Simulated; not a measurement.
This is a relaxation of cell and atoms with the program on an ordered 6-atom cell of Al₂GaSb₃ on the zincblende lattice (Imm2); the level of theory is PBE. It starts from a guessed cell.

```yaml
crystal:
  lattice:
    - [-2.0981784806, 6.2945354417, 2.9672724635]
    - [2.0981784806, -6.2945354417, 2.9672724635]
    - [2.0981784806, 6.2945354417, -2.9672724635]
  atoms:
    - { symbol: Al, position: [0.6666666667, 1.0, 0.6666666667] }
    - { symbol: Sb, position: [0.4166666667, 0.25, 0.1666666667] }
    - { symbol: Al, position: [0.3333333333, 0.0, 0.3333333333] }
    - { symbol: Sb, position: [0.0833333333, 0.25, 0.8333333333] }
    - { symbol: Ga, position: [0.0, 0.0, 0.0] }
    - { symbol: Sb, position: [0.75, 0.25, 0.5] }
kpoints:
  mp_grid: { grid: [6, 6, 6] }
hamiltonian:
  xc: pbe
scf:
  occupations: { method: fermi_dirac, width: 0.02 }
relax:
  f_tol: 0.005
  cell: {}
output:
  write_density: true
  write_potential: true
  elf: true
  volumetric_format: npy
```

The trajectory has 5 recorded frames, each with positions in Å and forces in eV/Å. Some frames, the last among them, repeat a geometry solved again on a basis re-selected at its cell; pressure is positive in compression.

Step 1: energy 0.0 meV/atom from step 1, largest force component 0.072 eV/Å, pressure +9.36 GPa
```xyz
6
Lattice="-2.0982 6.2945 2.9673 2.0982 -6.2945 2.9673 2.0982 6.2945 -2.9673" Properties=species:S:1:pos:R:3:forces:R:3 pbc="T T T"
Al    2.0982    2.0982    2.9673    0.0000   -0.0055   -0.0122
Sb    0.0000    2.0982    1.4836    0.0000   -0.0625   -0.0249
Al    0.0000    4.1964    0.0000    0.0000    0.0055   -0.0122
Sb    2.0982    4.1964   -1.4836    0.0000    0.0625   -0.0249
Ga    0.0000    0.0000    0.0000    0.0000    0.0000    0.0026
Sb    0.0000    6.2945    1.4836    0.0000    0.0000    0.0717
```

Step 2: energy -100.9 meV/atom from step 1, largest force component 0.053 eV/Å, pressure +0.02 GPa
```xyz
6
Lattice="-2.2008 6.5955 3.1074 2.2008 -6.5955 3.1074 2.2008 6.5955 -3.1074" Properties=species:S:1:pos:R:3:forces:R:3 pbc="T T T"
Al    2.2008    2.1970    3.1065    0.0000    0.0002    0.0007
Sb    0.0000    2.1911    1.5505    0.0000    0.0360    0.0226
Al    0.0000    4.3985   -0.0010    0.0000   -0.0002    0.0007
Sb    2.2008    4.4043   -1.5569    0.0000   -0.0360    0.0226
Ga    0.0000    0.0000   -0.0013    0.0000    0.0000    0.0065
Sb    0.0000    6.5955    1.5632    0.0000    0.0000   -0.0531
```

Step 3: energy -100.9 meV/atom from step 1, largest force component 0.008 eV/Å, pressure 0.00 GPa
```xyz
6
Lattice="-2.2017 6.5983 3.1060 2.2017 -6.5983 3.1060 2.2017 6.5983 -3.1060" Properties=species:S:1:pos:R:3:forces:R:3 pbc="T T T"
Al    2.2017    2.1988    3.1043    0.0000   -0.0012    0.0035
Sb    0.0000    2.1969    1.5527    0.0000    0.0024   -0.0002
Al    0.0000    4.3995   -0.0018    0.0000    0.0012    0.0035
Sb    2.2017    4.4014   -1.5533    0.0000   -0.0024   -0.0002
Ga    0.0000    0.0000    0.0009    0.0000    0.0000   -0.0075
Sb    0.0000    6.5983    1.5562    0.0000    0.0000    0.0010
```

Step 4: energy -100.9 meV/atom from step 1, largest force component 0.001 eV/Å, pressure 0.00 GPa
```xyz
6
Lattice="-2.2020 6.5976 3.1061 2.2020 -6.5976 3.1061 2.2020 6.5976 -3.1061" Properties=species:S:1:pos:R:3:forces:R:3 pbc="T T T"
Al    2.2020    2.1986    3.1046    0.0000    0.0001    0.0011
Sb    0.0000    2.1966    1.5530    0.0000    0.0006   -0.0010
Al    0.0000    4.3991   -0.0015    0.0000   -0.0001    0.0011
Sb    2.2020    4.4010   -1.5531    0.0000   -0.0006   -0.0010
Ga    0.0000    0.0000   -0.0002    0.0000    0.0000    0.0001
Sb    0.0000    6.5976    1.5563    0.0000    0.0000   -0.0003
```

Step 5: energy -102.1 meV/atom from step 1, largest force component 0.001 eV/Å, pressure +0.03 GPa
```xyz
6
Lattice="-2.2020 6.5976 3.1061 2.2020 -6.5976 3.1061 2.2020 6.5976 -3.1061" Properties=species:S:1:pos:R:3:forces:R:3 pbc="T T T"
Al    2.2020    2.1986    3.1046    0.0000   -0.0001    0.0011
Sb    0.0000    2.1966    1.5530    0.0000    0.0004   -0.0012
Al    0.0000    4.3991   -0.0015    0.0000    0.0001    0.0011
Sb    2.2020    4.4010   -1.5531    0.0000   -0.0004   -0.0012
Ga    0.0000    0.0000   -0.0002    0.0000    0.0000    0.0001
Sb    0.0000    6.5976    1.5563    0.0000    0.0000    0.0000
```

The walk took 4 steps, besides SCFs solved again on a fresh basis, and changed the volume by +15.1 %. The last SCF, on a fresh basis, lies 102 meV an atom below the first. At the end: space group Imm2 (No. 44), orthorhombic; conventional cell a = 4.404 Å, b = 13.195 Å, c = 6.212 Å, 30.08 Å³ an atom. Al is surrounded by 4 Sb at 2.69–2.70 Å; Sb is surrounded by 1 Ga at 2.69 Å and 3 Al at 2.69–2.70 Å; Ga is surrounded by 4 Sb at 2.69 Å; Sb is surrounded by 2 Ga at 2.69 Å and 2 Al at 2.69 Å.

Run as `dft run input.yaml --threads 4 --pin off --max-ram 6451MiB --backend cpu --events-out ev --progress --plain --runs-dir out`. Wall time 40 s on 4 threads of Arm Neoverse V1 (shared host); peak host memory 0.61 GiB.

Simulation only: spin-unpolarised, and no claim that this is the phase found in nature.
